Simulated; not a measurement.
Method: DFT PBE, scalar-relativistic, plane waves, PAW. All cells share a 420 eV cutoff and Γ-centred k meshes spaced at most about 0.3 Å⁻¹ (about 0.25 or finer for metals, 2π included). No spin polarisation in the final relaxations.

Each of these unrelaxed guesses is relaxed in cell and atoms within its symmetry. A guess keeps its type if space group and coordination stay and the shape of the cell changes little (axis ratios within about 15 %, angles within 6°); the volume may change.

1. BeZn2O3

Space group I-4m2 (No. 119). a = 3.109 Å, b = 3.109 Å, c = 13.191 Å, α = 90.00°, β = 90.00°, γ = 90.00°
| atom | site | symmetry | x | y | z |
| --- | --- | --- | --- | --- | --- |
| Be | 2a | -4m2 | 0.0000 | 0.0000 | 0.0000 |
| Zn | 4e | 2mm. | 0.5000 | 0.5000 | 0.1667 |
| O | 4f | 2mm. | 0.5000 | 0.0000 | 0.0833 |
| O | 2c | -4m2 | 0.0000 | 0.5000 | 0.2500 |

2. Sn2H7

Space group P-3m1 (No. 164). a = 5.219 Å, b = 5.219 Å, c = 4.763 Å, α = 90.00°, β = 90.00°, γ = 120.00°
```tsv
atom	site	symmetry	x	y	z
Sn	2d	3m.	0.3333	0.6667	0.8402
H	6i	.m.	0.1820	0.3639	0.3321
H	1a	-3m.	0.0000	0.0000	0.0000
```

3. SnGe3O4

Space group I4mm (No. 107). a = 5.137 Å, b = 5.137 Å, c = 9.259 Å, α = 90.00°, β = 90.00°, γ = 90.00°
```csv
atom,site,symmetry,x,y,z
Sn,2a,4mm,0.0000,0.0000,0.3684
Ge,4b,2mm.,0.0000,0.5000,0.1315
Ge,2a,4mm,0.5000,0.5000,0.3685
O,8c,..m,0.7500,0.2500,0.2500
```

Q: Which keep their type?

A: Guesses 1 and 3 keep their type.

| guess | kept | start group | end group | V start (Å³/atom) | V end | b/a and c/a, end over start | nearest neighbours start | nearest neighbours end |
| --- | --- | --- | --- | --- | --- | --- | --- | --- |
| 1 | yes | I-4m2 | I-4m2 | 10.6 | 10.3 | 1.00, 1.06 | Be 4, O 4, Zn 4 | Be 4, O 4, Zn 4 |
| 2 | no | P-3m1 | P-3m1 | 12.5 | 11.0 | 1.00, 0.56 | H 5/6, Sn 15 | H 2/6, Sn 3 |
| 3 | yes | I4mm | I4mm | 15.3 | 16.1 | 1.00, 1.01 | Ge 4, O 4, Sn 4 | Ge 4, O 4, Sn 4 |

Neighbours count within 15 % of an atom's shortest distance; end groups are read at 0.02 Å (0.05 Å in metals).

No dispersion correction is applied, so the spacing and binding between layers, chains or molecules are poorly described (SnGe3O4 I4mm). H stands nearly free of neighbours here, and without spin polarisation the energy of such atoms comes out too high. A magnetic state wasn't ruled out in cells without spin, among them Sn2H7 P-3m1. Cells relaxed within their symmetry can be saddle points.

In counts of neighbours, a slash parts the counts of unlike sites.

Timing: 3 of the runs behind this (PBE cell relaxation; inputs of 6 to 9 atoms) needed 3.4 to 8.8 min of wall time each, on one thread of Intel Xeon at 2.5 GHz (Skylake/Cascade Lake). Launch command: `dft run input.yaml --threads 1 --pin off --max-ram 2560MiB --backend cpu --events-out ev --progress --plain --runs-dir out`. The hosts were shared, so the times are rough. The program was a development build.
